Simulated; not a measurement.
## Relaxing iron (omega (AlB2-type))

The calculation used DFT, RPBE, plane waves (420 eV) with PAW, scalar-relativistic. (PAW data from PBE, frozen cores regenerated.)

k-point mesh 9×9×13, Fermi-Dirac smearing 0.05 eV, starting moments 2.50 ×3 μB. Cell and atoms relax.

Starting structure:

```yaml
crystal:
  lattice:
    - [4.052459318, 0.0, 0.0]
    - [-2.026229659, 3.5095327172, 0.0]
    - [0.0, 0.0, 2.4841575619]
  atoms:
    - { symbol: Fe, position: [0.0, 0.0, 0.0], spin: 2.5 }
    - { symbol: Fe, position: [0.3333333333, 0.6666666667, 0.5], spin: 2.5 }
    - { symbol: Fe, position: [0.6666666667, 0.3333333333, 0.5], spin: 2.5 }
hamiltonian:
  xc: rpbe
  pseudopotentials:
    kind: paw
    paw:
      Fe: "pseudopotentials/Fe.paw"
basis:
  ecutwfc: 420
  fft_grid_basis: typed
kpoints:
  mp_grid: { grid: [9, 9, 13], shift: [0, 0, 0] }
magnetization:
  spin_polarized: true
scf:
  occupations: { method: fermi_dirac, width: 0.05 }
relax:
  max_steps: 60
  f_tol: 0.01
  cell: {}
```

Problem. The pressure at the start is 9.9 GPa. By how much does the volume change?

Solution. From 11.78 to 12.55 Å³ per atom, 6.6 %. The final cell has a = 4.237 Å, c = 2.421 Å (c/a = 0.571).

Problem. How much energy does the relaxation gain?

Solution. 68.3 meV per atom.

Problem. Which magnetic state does it end in?

Solution. ferromagnetic, net 2.63 μB per atom; moments 2.70, 2.63 ×2 μB.

Cost: the RPBE relaxation behind this (3 atoms in its input) took 56 s of wall time on 2 threads of Arm Neoverse V1. The host was shared with other jobs. The program was a development build.
